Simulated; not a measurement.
Input

```yaml
crystal:
  lattice:
    - [-1.4636513664, 1.4636513664, 1.4636513664]
    - [1.4636513664, -1.4636513664, 1.4636513664]
    - [1.4636513664, 1.4636513664, -1.4636513664]
  atoms:
    - { symbol: V, position: [0.0, 0.0, 0.0] }
hamiltonian:
  xc: lda
  pseudopotentials:
    kind: paw
    paw:
      V: "pseudopotentials/V.paw"
basis:
  ecutwfc: 420
  fft_grid_basis: typed
kpoints:
  mp_grid: { grid: [15, 15, 15], shift: [0, 0, 0] }
magnetization:
  spin_polarized: false
scf:
  occupations: { method: methfessel_paxton, width: 0.3 }
  lower_state_search: "off"
output:
  stress: true
  write_density: true
  write_potential: true
  elf: true
  volumetric_format: npy
```

Output

```
Warning: the record states the generating functional pbe (its physics header spells it `PBE`), which answers neither for hamiltonian.xc's functional nor for the lda family's — results may be inconsistent (PPs are generated against a specific XC)
Engine: dft, aarch64-unknown-linux-gnu
Pseudopotentials: kind: paw
Pseudopotential: V, paw, valence charge 13, recommended cutoff 420 eV (normal) 
Functional definition: SPW92
  exchange = slater_x
  correlation = pw_c
Crystal: 1 atoms, lattice volume = 12.542 Å³
Basis set: ecut = 420 eV, 225 PW (Γ)
Bands: 11, of which v1, the nominal top of the filled ones, is band 7 counted from 1 (6 counted from 0)
Symmetry: 48 space group operations
Space group: Im-3m (ITA 229), of the structure as read, at distance tolerance 2.3e-5 Å
k-points: 120 of 3375
Non-local potential: V, projectors of the file, l = 0: 3, l = 1: 2, l = 2: 3, l = 3: 1
PAW form: soft (Blöchl's): semilocal exchange-correlation on the pseudo side does not see the compensation charge
PAW frozen core: V, regenerated for the run's functional, and the local potential with it (the file was generated under x = pbe(κ = 0.804, μ = 0.2195149727645171), c = pbe(β = 0.06672455060314922))
PAW one-centre angular grid: V, 590 points (default); XC on 64 Gauss nodes
Initial density: superposition of atomic densities (neutral atoms: chi_scale 0, normalization atom), corrected by the library's trained network
Initial wavefunctions: pseudopotential atomic-orbital guess
Functional: x = slater, c = lda
SCF iter   1: F=—  HF=-2860.459636 eV  |F-HF|=—  |Δ(HF+E_count)|=         —  Δρ=8.84e-3  dr2=2.23e-3  ethr=1.77e-3  ⟨swp⟩=4.1  Hψ=6581  notcnv=0
SCF iter   2: F=—  HF=-2860.459227 eV  |F-HF|=—  |Δ(HF+E_count)|=   4.09e-4  S|Δr|=    0.00e0  Δρ=4.08e-3  dr2=5.13e-4  ethr=1.72e-5  ⟨swp⟩=1.0  Hψ=2280  notcnv=0
SCF iter   3: F=—  HF=-2860.459237 eV  |F-HF|=—  |Δ(HF+E_count)|=   1.03e-5  S|Δr|=    0.00e0  Δρ=1.66e-3  dr2=2.40e-4  ethr=3.95e-6  ⟨swp⟩=2.4  Hψ=1771  notcnv=0
SCF iter   4: F=—  HF=-2860.459156 eV  |F-HF|=—  |Δ(HF+E_count)|=   8.06e-5  S|Δr|=    0.00e0  Δρ=7.45e-5  dr2=1.32e-7  ethr=1.85e-6  ⟨swp⟩=2.9  Hψ=2166  notcnv=0
SCF iter   5: F=—  HF=-2860.459155 eV  |F-HF|=—  |Δ(HF+E_count)|=   1.71e-6  S|Δr|=    0.00e0  Δρ=1.53e-5  dr2=5.96e-9  ethr=7.69e-10  ⟨swp⟩=6.9  Hψ=7285  notcnv=0
SCF iter   6: F=-2860.459155 eV  HF=-2860.459155 eV  |F-HF|=3.18e-11  |Δ(HF+E_count)|=  2.79e-10  S|Δr|=    0.00e0  Δρ=8.54e-7  dr2=4.82e-11  ethr=4.59e-11  ⟨swp⟩=3.9  Hψ=5064  notcnv=0
SCF 1 converged in 6 iterations: F = -2860.459155 eV  dr2 = 4.82e-11
SCF converged after 6 iterations
Stability not checked: this state was not tested for a lower state beside it, because cold or Methfessel-Paxton smearing, or corrected tetrahedra, fill the levels in a way that the test cannot read (fill_not_monotonic; see scf.lower_state_search)
Free energy (F): -2860.459155 eV
Harris-Foulkes:  -2860.459155 eV  (|F-HF|=3.18e-11)
Internal energy: -2860.458320 eV  (E = F + TS)
E sigma→0 (E₀):  -2860.458946 eV
Entropy (-TS):   -0.000835 eV (-0.835 meV/atom)
Fermi energy:    17.618508 eV
--- Per-component energies (eV) ---
  E_band       = -126.986103
  E_kinetic    = 338.360615
  E_local      = -848.189677  (includes V_loc(G=0)·N_el)
  E_nonlocal   = -40.357977
  E_hartree    = 394.221794
  E_xc         = -130.078505
  E_vxc        = -165.859645  (∫ρ·V_xc dr)
  E_paw        = -1062.068011  (= ΣΔE_a)
  E_vpaw       = -199.383004  (= ΣTr[D̂ρ^β])
  E_aug_tail   = 0.000252  (compensation charges beyond the density's cutoff)
  E_ewald      = -1512.692962
  E_core_change = 0.346150  (= ΣΔE_core)
  E_smearing   = -0.000835  (= −TS)
  E_closure    = -0.000000  (closes the sum)
  Σ components = -2860.459155   (vs F -2860.459155, Δ=0.00e0)
--- Stress (GPa, compression-positive) ---
       -0.374524       0.000000       0.000000
        0.000000      -0.374524      -0.000000
        0.000000      -0.000000      -0.374524
  P = ⅓ Tr σ = -0.3745 GPa (-3.745 kbar)
--- Band table (eV; the first three rows and the last of 120) ---
  k-point 0: bands = ["-45.4055", "-18.8799", "-18.8799", "-18.8799", "10.9453", "18.0073", "18.0073", "18.0073", "20.1935", "20.1935", "38.7919"]
  k-point 1: bands = ["-45.3939", "-18.9325", "-18.8957", "-18.8804", "11.1372", "17.9223", "17.9895", "18.1498", "20.0951", "20.1991", "38.5089"]
  k-point 2: bands = ["-45.3612", "-19.0796", "-18.9400", "-18.8816", "11.6861", "17.6891", "17.9000", "18.5648", "19.8980", "20.2207", "37.6307"]
  k-point 119: bands = ["-44.9525", "-19.6606", "-19.6503", "-19.6503", "14.3020", "14.3116", "21.5427", "21.5427", "21.6539", "28.1256", "28.7734"]
```

Launched by

```sh
dft run input.yaml --threads 2 --pin off --max-ram 5120MiB --backend cpu --events-out ev --progress --plain --runs-dir out
```

On 2 threads of Arm Neoverse V2 (shared host) this took about 0.81 s of wall time and 1.4 s of CPU time, with 0.27 GiB at the peak.
